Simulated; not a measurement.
Theory: DFT PBE, scalar-relativistic, plane waves, PAW. All cells share a 420 eV cutoff and Γ-centred k meshes spaced at most about 0.3 Å⁻¹ (about 0.25 or finer for metals, 2π included). No spin polarisation.

All energies are static (0 K, no zero-point motion).

Two forms of Hg3PdBr3Cl2 were relaxed alike.

A.

```yaml
crystal:
  lattice:
    - [5.43660, 0.00000, 0.00000]
    - [0.00000, 10.22203, 0.00000]
    - [0.00000, 0.00000, 5.47507]
  atoms:
    - { symbol: Hg, position: [0.00000, 0.50000, 0.47679] }
    - { symbol: Hg, position: [0.50000, 0.50000, 0.95683] }
    - { symbol: Hg, position: [0.50000, 0.00000, 0.55332] }
    - { symbol: Pd, position: [0.00000, 0.50000, 0.97417] }
    - { symbol: Br, position: [0.00000, 0.26219, 0.03724] }
    - { symbol: Br, position: [0.00000, 0.73781, 0.03724] }
    - { symbol: Br, position: [0.00000, 0.00000, 0.90896] }
    - { symbol: Cl, position: [0.50000, 0.77469, 0.52741] }
    - { symbol: Cl, position: [0.50000, 0.22531, 0.52741] }
```

B.

```yaml
crystal:
  lattice:
    - [5.41557, 0.00000, 0.00000]
    - [0.00000, 5.41557, 0.00000]
    - [0.00000, 0.00000, 10.42216]
  atoms:
    - { symbol: Hg, position: [0.00000, 0.50000, 0.00000] }
    - { symbol: Hg, position: [0.50000, 0.00000, 0.00000] }
    - { symbol: Hg, position: [0.50000, 0.50000, 0.50000] }
    - { symbol: Pd, position: [0.00000, 0.00000, 0.00000] }
    - { symbol: Br, position: [0.00000, 0.00000, 0.23783] }
    - { symbol: Br, position: [0.00000, 0.00000, 0.76217] }
    - { symbol: Br, position: [0.00000, 0.00000, 0.50000] }
    - { symbol: Cl, position: [0.50000, 0.50000, 0.71987] }
    - { symbol: Cl, position: [0.50000, 0.50000, 0.28013] }
```

Task: Which is lower in energy, and by how much?

Result: A is lower, by 15 meV/atom. A has space group Pmm2 (No. 25), 33.8 Å³/atom and no gap on its mesh; B has space group P4/mmm (No. 123), 34.0 Å³/atom and no gap. Counting Br or Cl atoms around Hg and Pd (for each partner element, those within 1.25 times its shortest distance or 1.15 times the sum of covalent radii, where it is the nearest in units of that sum or under 1.3; a plus sign parts groups by distance over the sum of covalent radii; the shortest distance is added where it exceeds 1.18 times the sum of covalent radii; a slash parts the counts of unlike sites), A has Hg 2/2+2 from 3.4 Å/4 from 3.7 Å, Pd 2 and B has Hg 2/4 from 3.7 Å, Pd 2. Origin: A, invented, then shaken at random and relaxed again; B, invented.

For metals, differences of a few meV/atom aren't resolved. These runs have no spin–orbit coupling, which can matter for Hg. In Pmm2, P4/mmm an odd number of electrons in the primitive cell allows no gap without spin; a larger cell or a magnetic state could open one. A magnetic state wasn't ruled out in cells without spin, among them Pmm2, P4/mmm. Cells relaxed within their symmetry can be saddle points.
